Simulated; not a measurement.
Computed with DFT PBE, scalar-relativistic, plane waves, PAW. All cells share a 420 eV cutoff and Γ-centred k meshes spaced about 0.3 Å⁻¹ or finer (0.25 for metals, 2π included). No spin polarisation.

Temperature and zero-point effects are left out.

Compare these two cells of Tl2S, each relaxed at this level.

A. Space group I4/mmm (No. 139), tetragonal, a = 3.699 Å, c = 13.513 Å. Tl has 4 S at 3.11 Å, 1 Tl at 3.37 Å and 4 Tl at 3.70 Å; S has 8 Tl at 3.11 Å and 4 S at 3.70 Å.

B. Space group R-3m (No. 166), trigonal, a = 5.793 Å, c = 9.644 Å. Around Tl lie 1 S at 2.83 Å and 3 S at 3.37 Å; S is surrounded by 2 Tl at 2.83 Å and 6 Tl at 3.37 Å.

Question: Which form is favoured at zero pressure, and by what margin per atom?

Answer: A is lower, by 15 meV/atom. A has space group I4/mmm (No. 139), 30.8 Å³/atom and a gap of 0.09 eV on its mesh; B has space group R-3m (No. 166), 31.1 Å³/atom and a gap of 0.64 eV. Counting S atoms around Tl (those within 1.25 times the shortest such distance or 1.15 times the sum of covalent radii; a plus sign parts nearer from farther groups; the shortest distance is added where it is long for a bond), A has Tl 4 from 3.1 Å and B has Tl 1+3. Both come from trial cells of a structure search, whose lowest cell (anti-cadmium iodide type, P-3m1, 33.6 Å³/atom) lies 78 meV/atom below the lower of the two. The part of the Crystallography Open Database at hand lists Tl2S in space groups No. 146, 164, 194; no cell shown has one of them.

Weakly bound directions are ill-defined at this level, which has no dispersion term (I4/mmm), and this can change margins and order among such cells. Spin–orbit coupling, which can matter for Tl, is left out. Kohn–Sham gaps at this level usually fall short of measured ones. The missing spin–orbit coupling can work the other way here. Small gaps are read on the mesh alone, and bands can cross between its points. With atoms moved at random, A came back. B had no clear such test and can be a saddle point. Some candidate types were left out of the draw beforehand, so a known form may be missing.

Timing: 3 of the runs behind this (PBE cell relaxation; inputs of 3 atoms) needed 16 to 42 s of wall time each, on one thread of AMD EPYC 9R45 (Zen 5). Launch command: `dft run input.yaml --threads 1 --pin off --max-ram 2560MiB --backend cpu --events-out ev --progress --plain --runs-dir out`. The hosts were shared, and the program was a development build.
